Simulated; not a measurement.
The calculation used DFT PBE, scalar-relativistic, plane waves, PAW. Cutoff 420 eV, Γ-centred meshes of about 0.25 Å⁻¹ or finer for metals and 0.3 Å⁻¹ for insulators (2π included), Gaussian smearing. No spin polarisation.

Temperature and zero-point effects are left out.

Two relaxed structures of Ti3C:

1.

```xyz
4
Lattice="-1.5406 2.0950 4.5447 1.5406 -2.0950 4.5447 1.5406 2.0950 -4.5447" Properties=species:S:1:pos:R:3 pbc="T T T"
Ti    0.0000    2.0950    0.0000
Ti    0.0000    2.0950    3.1145
Ti    1.5406    0.0000    1.4302
C     0.0000    0.0000    0.0000
```

2.

```xyz
4
Lattice="3.0439 0.0000 0.0000 -1.5220 2.6361 0.0000 0.0000 0.0000 7.1792" Properties=species:S:1:pos:R:3 pbc="T T T"
Ti    0.0000    1.7574    1.1678
Ti    1.5220    0.8787    6.0114
Ti    0.0000    0.0000    3.5896
C     0.0000    0.0000    0.0000
```

Problem. Which would you expect to be lower, and how large is the difference?

Solution. Cell 2 is lower, by 14 meV/atom. Cell 1 has space group Immm (No. 71), 14.7 Å³/atom and no gap on its mesh; cell 2 has space group P-3m1 (No. 164), 14.4 Å³/atom and no gap. Counting Ti atoms around C (those within 1.25 times the shortest such distance or 1.15 times the sum of covalent radii), cell 1 and cell 2 both have C 6. Both come from trial cells of a structure search.

For metals, differences of a few meV/atom aren't resolved. Trial moments fell under 0.15 μB along the way in Immm and P-3m1; another start might hold them. With atoms moved at random, cell 1 and cell 2 came back.

Wall time of the runs, where recorded: PBE single point (2 runs, 4 atoms), 6.9 to 30 s each on one thread; PBE cell relaxation (2 runs, 4 atoms), 26 s to 2 min each on one thread; PBE phonon run, 6.3 min on 3 threads. They ran on Intel Xeon at 2.7 GHz. This isn't a like-for-like benchmark. The hosts were shared, so the times are rough. The program was a development build.
